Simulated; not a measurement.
The elements of this relaxed trial crystal are hidden behind letters.

```
lattice vectors (Å)
  -4.3509    4.3509    3.7411
   4.3509   -4.3509    3.7411
   4.3509    4.3509   -3.7411
fractional positions
X 0.5477 0.0477 0.2177
X 0.8300 0.3300 0.7823
X 0.0477 0.8300 0.5000
X 0.3300 0.5477 0.5000
X 0.6700 0.4523 0.5000
X 0.9523 0.1700 0.5000
X 0.1700 0.6700 0.2177
X 0.4523 0.9523 0.7823
Z 0.5483 0.2500 0.2983
Z 0.7500 0.0483 0.2983
Z 0.3618 0.8618 0.2237
Z 0.5000 0.0000 0.0000
Z 0.7500 0.4517 0.7017
Z 0.9517 0.2500 0.7017
Z 0.0000 0.5000 0.0000
Z 0.6382 0.1382 0.7763
Z 0.8618 0.6382 0.5000
Z 0.0000 0.0000 0.5000
Z 0.0483 0.7500 0.2983
Z 0.2500 0.9517 0.7017
Z 0.5000 0.5000 0.5000
Z 0.1382 0.3618 0.5000
Z 0.2500 0.5483 0.2983
Z 0.4517 0.7500 0.7017
```

Method: DFT PBE, scalar-relativistic, plane waves, PAW. Plane waves to 420 eV, a 4×4×4 mesh through Γ for the 24-atom cell and 0.02 eV Gaussian smearing; no spin polarisation.

| Quantity | Value |
| --- | --- |
| Space group | I4/mcm (No. 140) |
| Conventional cell | a = 8.702 Å, c = 7.482 Å |
| Volume per atom | 11.80 Å³ |
| Density | 0.52 g/cm³ |
| Formation energy | −0.016 eV/atom |
| Gap on the 4×4×4 mesh of the 24-atom cell | 6.00 eV |

Energies are uncorrected and count from the elements' standard states at the same level.

Question: X is an s-block element of period 2 and Z is an s-block element of period 1. Which elements are they?

Answer: X = Be, Z = H, so the formula is BeH2. Density times volume gives a mean mass of 0.52 × 11.80/1.6605 = 3.7 u per atom, and this set has 3.7 u. Among the elements that the hints allow, only these give it. Be is surrounded by 4 H at 1.41–1.42 Å; H on a site of symmetry 2 is surrounded by 2 Be at 1.41 Å; H on a site of symmetry m2m has 2 Be at 1.41 Å; 1 more site not described.

Kohn–Sham gaps at this level usually fall short of measured ones. Symmetry constrained the relaxation, so the result can be a saddle point. Another cell of BeH2 relaxed alike, in I-4, lies 27 meV/atom lower, so this cell isn't the stable form at this level.

Wall-clock times with 24 atoms in the input, where recorded: PBE single point, 4.3 s; PBE cell relaxation (3 runs), 19 s to 1.7 min each. They ran on one thread of Arm Neoverse V2. Launch command: `dft run input.yaml --threads 1 --pin off --max-ram 2560MiB --backend cpu --events-out ev --progress --plain --runs-dir out`. The times give a sense of scale, and aren't a controlled comparison. The hosts were shared, and the program was a development build.
